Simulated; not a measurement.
Below is a relaxed structure of TaH. The cell was found from a structure generator's guess, not taken from experiment.

Computed with an electronic-structure code, DFT PBE, scalar-relativistic, plane waves, PAW. Cutoff 420 eV, Γ-centred mesh, Gaussian smearing, no spin polarisation.

```
Ta H
1.0
     0.00000    2.15979    2.15979
     2.15979    0.00000    2.15979
     2.15979    2.15979    0.00000
Ta H
1 1
Direct
  0.00000 0.00000 0.00000
  0.50000 0.50000 0.50000
```

The zero of energy is the elements' standard structures at the same level (H₂ as a molecule); no fitted shifts are applied.

Problem. What space group does it have?

Solution. Fm-3m (No. 225), the rock salt type. Conventional cell: a = 4.320 Å. Around Ta lie 6 H at 2.16 Å and 12 Ta at 3.05 Å; H has 6 Ta at 2.16 Å.

Problem. What is its formation energy per atom?

Solution. −0.05 eV/atom.

Problem. Is it a metal?

Solution. Yes, bands cross the Fermi level on the 18×18×18 mesh.

Problem. From what recipe could a structure generator have reached it?

Solution. One such recipe: species swapped into a database cell of NaI (Fm-3m, No. 225). Other recipes can lead to the same cell.

The last run used an 18×18×18 mesh for its 2-atom cell and Gaussian smearing of 0.10 eV. Spin–orbit coupling, which can matter for Ta, is left out. With hydrogen, zero-point motion can shift formation energies by some tens of meV/atom. Symmetry constrained the relaxation, so the result can be a saddle point. Another cell of the same search, in Cccm, lies 118 meV/atom lower, so this cell isn't the stable form at this level.

Time and hardware: 3 of the runs behind this (PBE cell relaxation; inputs of 2 to 4 atoms) took 3.5 to 46 s of wall time each, on one thread of AMD EPYC 7R43 (Zen 3). Launch command: `dft run input.yaml --threads 1 --pin off --max-ram 2560MiB --backend cpu --events-out ev --progress --plain --runs-dir out`. The hosts were shared with other jobs. The program was a development build.
